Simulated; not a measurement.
Level of theory: DFT PBE, scalar-relativistic, plane waves, PAW. Settings: cutoff 420 eV, Γ-centred meshes spaced at most about 0.3 Å⁻¹, and about 0.25 Å⁻¹ or finer for metals (2π included), Gaussian smearing. No spin polarisation.

These are static total energies at zero pressure.

Compare these two cells of CaC, each relaxed at this level.

1.

Space group Fm-3m (No. 225). a = 5.226 Å, b = 5.226 Å, c = 5.226 Å, α = 90.00°, β = 90.00°, γ = 90.00°
| atom | site | symmetry | x | y | z |
| --- | --- | --- | --- | --- | --- |
| Ca | 4b | m-3m | 0.5000 | 0.0000 | 0.0000 |
| C | 4a | m-3m | 0.0000 | 0.0000 | 0.0000 |

2.

Space group P6_3/mmc (No. 194). a = 4.293 Å, b = 4.293 Å, c = 3.728 Å, α = 90.00°, β = 90.00°, γ = 120.00°
```json
{"atom": "Ca", "site": "2c", "symmetry": "-6m2", "x": "0.3333", "y": "0.6667", "z": "0.2500"}
{"atom": "C", "site": "2b", "symmetry": "-6m2", "x": "0.0000", "y": "0.0000", "z": "0.2500"}
```

Problem. Which form is favoured at zero pressure, and by what margin per atom?

Solution. Cell 2 is lower, by 291 meV/atom. Cell 1 has the rock salt type, space group Fm-3m (No. 225), 17.8 Å³/atom and no gap on its mesh; cell 2 has space group P6_3/mmc (No. 194), 14.9 Å³/atom and no gap. Counting C atoms around Ca (those within 1.25 times the shortest such distance or 1.15 times the sum of covalent radii), cell 1 has Ca 6 and cell 2 has Ca 3. The denser one is the lower, and pressure would at first widen the difference. Even the lower one lies +0.97 eV/atom against the reference forms of the elements (uncorrected), so neither is stable at this level. In cell 1, around Ca lie 6 C at 2.61 Å; C is surrounded by 6 Ca at 2.61 Å. In cell 2, Ca is surrounded by 3 C at 2.48 Å; C has 2 C at 1.86 Å and 3 Ca at 2.48 Å. Both come from invented guesses. The lowest form computed isn't among them: it has space group P-3m1 (No. 164), 23.4 Å³/atom and lies 0.89 eV/atom below the best shown.

Cells relaxed within their symmetry can be saddle points. Some structure types and database cells were kept out of the candidates from the start, so a known form may be missing.
